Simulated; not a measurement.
CuO under changes of volume

One of the cells (12.605 Å³/atom); the others are scaled copies at fixed shape and fractional positions:

```
CELL_PARAMETERS angstrom
0.00000 2.32725 2.32725
2.32725 0.00000 2.32725
2.32725 2.32725 0.00000
ATOMIC_POSITIONS crystal
Cu 0.00000 0.00000 0.00000
O 0.25000 0.25000 0.25000
```

Measurements of this composition are mostly on another form, of space group No. 15.

```yaml
Program: an electronic-structure code
Functional: PBE
Potentials_or_basis: built-in PAW
Cutoff: "420 eV (not typed: the program's choice for these potentials)"
k_mesh: 10 × 10 × 10
Occupations: fermi-dirac, width 0.05 eV
Spin: no spin polarisation
```

```csv
volume (Å³/atom),energy over the lowest point (meV/atom),pressure (GPa)
11.848,0.00,-3.0
12.100,6.87,-5.5
12.353,17.30,-7.6
12.605,?,?
12.857,47.48,-11.3
13.109,66.48,-12.7
13.361,87.73,-14.1
```

**Question.** What does the run at 12.605 Å³/atom give?

**Answer.** Energy over the lowest point 31.01 meV/atom; pressure -9.6 GPa.

Worked out: A Birch-Murnaghan fit of order 3 (a polynomial in V^(-2/3)) to the other rows has its minimum at 11.56 Å³/atom, just outside them, with B0 = V·E''(V) = 135 GPa and B' = 4.5. It gives 30.98 meV/atom at 12.605 Å³/atom, against the run's 31.01, and -dE/dV = -9.6 GPa, against -9.6.

Energies are extrapolated to zero smearing.

Caveats: an odd number of electrons without spin polarisation forces a metal; a magnetic or distorted state may lie lower; the run has no spin polarisation.

Timing: 7 timed runs behind this (PBE single point; inputs of 2 atoms) took 1.1 to 1.6 s of wall time each (median 1.3 s), on 2 threads of Intel Xeon Platinum 8488C (Sapphire Rapids). Launch command: `dft run input.yaml --threads 2 --pin off --max-ram 5120MiB --backend cpu --events-out ev --progress --plain --runs-dir out`. The hosts were shared, and the program was a development build.
